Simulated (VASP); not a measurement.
Input of a VASP 6.6.1 run:

Contents of INCAR:

```
SYSTEM = Sr3Ti2O7
ALGO = Normal ; DIPOL = 0.5 0.5 0.500
EDIFF = 1E-6 ; ENCUT = 520
GGA = PE ; IDIPOL = 3
ISIF = 2 ; ISMEAR = 0
IVDW = 12 ; KPAR = 4
LASPH = .TRUE. ; LCHARG = .TRUE.
LDIPOL = .TRUE. ; LREAL = .FALSE.
LVACPOTAV = .TRUE. ; LVHAR = .TRUE.
LWAVE = .FALSE. ; NELM = 80
PREC = Accurate ; SIGMA = 0.05
```

Contents of KPOINTS:

```
k-points
0
G
  9 9 1
  0 0 0
```

The input POSCAR:

```
Sr3Ti2O7                                
1.0
    3.9129900000      0.0000000000      0.0000000000
    0.0000000000      3.9129900000      0.0000000000
    0.0000000000      0.0000000000     29.5706509800
  Sr              O               Ti            
     3     7     2
Direct
     0.0000000000000000    0.0000000000000000    0.3734827707765296
     0.0000000000000000    0.0000000000000000    0.5000000000000000
     1.0000000000000000    0.0000000000000000    0.6265172292234703
     0.5000000000000000    0.5000000000000000    0.3665407400590065
     0.0000000000000000    0.5000000000000000    0.4332447674835729
     0.5000000000000000    0.0000000000000000    0.4332447674835729
     0.5000000000000000    0.5000000000000000    0.5000000000000000
     0.0000000000000000    0.5000000000000000    0.5667552325164271
     0.5000000000000000    0.0000000000000000    0.5667552325164271
     0.5000000000000000    0.5000000000000000    0.6334592599409933
     0.5000000000000000    0.5000000000000000    0.4319879994039478
     0.5000000000000000    0.5000000000000000    0.5680120005960523
```

Potentials or basis: VASP PAW PBE potentials, release 64 (Sr_sv, O, Ti_sv).

The run is started by

```sh
$ cat potpaw_PBE.64/Sr_sv/POTCAR potpaw_PBE.64/O/POTCAR potpaw_PBE.64/Ti_sv/POTCAR > POTCAR
$ mpirun -np 4 vasp_std > vasp.out
```

Task: Estimate the dispersion energy per atom.

Result: -0.207 eV.

Task: Predict the ionisation potential of the upper face.

Result: 3.95 eV.

Task: What does it give for the largest force?

Result: 0.015 eV/Å.

Task: Predict the band gap on the k mesh.

Result: 1.96 eV, indirect (least direct gap 2.16 eV).

Forces in eV/Å, atoms in the order of the input:
```
Sr   0.000  0.000  0.015
Sr   0.000  0.000  0.000
Sr   0.000  0.000 -0.015
O    0.000  0.000 -0.011
O    0.000  0.000 -0.005
O    0.000  0.000 -0.005
O    0.000  0.000  0.000
O    0.000  0.000  0.005
O    0.000  0.000  0.005
O    0.000  0.000  0.011
Ti   0.000  0.000  0.010
Ti   0.000  0.000 -0.010
```

PBE gaps usually lie below the measured ones, often by a third to a half.

Cost: the VASP run behind this took 2.5 min on 4 MPI ranks of AMD EPYC 9R45 (Zen 5). The host was shared, so the time is rough.
